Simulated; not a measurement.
Level of theory: DFT PBE, scalar-relativistic, plane waves, PAW. All cells share a 420 eV cutoff and Γ-centred k meshes spaced at most about 0.3 Å⁻¹ (about 0.25 or finer for metals, 2π included). Collinear spin in cells that started with moments and kept them past the coarse steps, no spin elsewhere.

Each of these unrelaxed guesses is relaxed in cell and atoms within its symmetry. A guess keeps its type if space group and coordination stay and the shape of the cell changes little (axis ratios within about 15 %, angles within 6°); the volume may change.

1. RhO2 (collinear spin from parallel moments)

```
CELL_PARAMETERS angstrom
3.16801 0.00000 0.00000
0.00000 3.16801 0.00000
0.00000 0.00000 4.48024
ATOMIC_POSITIONS crystal
Rh 0.00000 0.00000 0.00000
O 0.50000 0.00000 0.25000
O 0.00000 0.50000 0.75000
```

2. HfTi2B6

```
CELL_PARAMETERS angstrom
4.49960 0.00000 0.00000
-2.24980 3.89676 0.00000
0.00000 0.00000 4.40038
ATOMIC_POSITIONS crystal
Hf 0.00000 0.00000 0.50000
Ti 0.33333 0.66667 0.50000
Ti 0.66667 0.33333 0.50000
B 0.19241 0.80759 0.00000
B 0.19241 0.38482 0.00000
B 0.61518 0.80759 0.00000
B 0.80759 0.19241 0.00000
B 0.80759 0.61518 0.00000
B 0.38482 0.19241 0.00000
```

3. Mo3W2

```
CELL_PARAMETERS angstrom
0.00000 2.32288 11.61441
1.64253 0.00000 11.61441
1.64253 2.32288 0.00000
ATOMIC_POSITIONS crystal
Mo 0.00000 0.00000 0.00000
Mo 0.60000 0.60000 0.40000
Mo 0.40000 0.40000 0.60000
W 0.20000 0.20000 0.80000
W 0.80000 0.80000 0.20000
```

4. MnF4 (collinear spin from parallel moments)

```
CELL_PARAMETERS angstrom
-2.65072 2.65072 2.65072
2.65072 -2.65072 2.65072
2.65072 2.65072 -2.65072
ATOMIC_POSITIONS crystal
Mn 0.00000 0.00000 0.00000
F 0.34960 0.34960 0.34960
F 0.65040 0.00000 0.00000
F 0.00000 0.00000 0.65040
F 0.00000 0.65040 0.00000
```

Task: Which keep their type?

Result: Guesses 1, 3 and 4 keep their type.

```tsv
guess	kept	start group	end group	V start (Å³/atom)	V end	b/a and c/a, end over start	nearest neighbours start	nearest neighbours end
1	yes	P-4m2	P-4m2	15.0	16.9	1.00, 0.91	O 2, Rh 4	O 2, Rh 4
2	no	P6/mmm	P6/mmm	8.6	10.6	1.00, 0.63	B 2, Hf 18, Ti 12	B 2, Hf 12, Ti 6
3	yes	Fmmm	Fmmm	17.7	15.9	1.00, 1.00	Mo 8, W 8	Mo 8, W 8
4	yes	I-43m	I-43m	14.9	17.8	1.00, 1.00	F 1, Mn 4	F 1, Mn 4
```

Neighbours count within 15 % of an atom's shortest distance; end groups are read at 0.02 Å (0.05 Å in metals).

No dispersion correction is applied, so the spacing and binding between layers, chains or molecules are poorly described (RhO2 P-4m2, MnF4 I-43m). Spin–orbit coupling, which can matter for Hf and W, is left out. In such compounds of Mn a zero gap at this level may well be an artefact, since no Hubbard U is applied. In RhO2 P-4m2 an odd number of electrons in the primitive cell allows no gap without spin; a larger cell or a magnetic state could open one. Another magnetic order may lie lower. Cells relaxed within their symmetry can be saddle points.

Cost: 4 of the runs behind this (PBE cell relaxation; inputs of 3 to 9 atoms) needed 3.6 to 8 min of wall time each, on 1 to 4 threads of AMD EPYC (Zen 3) or Intel Xeon at 2.5 GHz (Skylake/Cascade Lake). Launch command of the longest: `dft run input.yaml --threads 1 --pin off --max-ram 2560MiB --backend cpu --events-out ev --progress --plain --runs-dir out`. The hosts were shared with other jobs. The program was a development build.
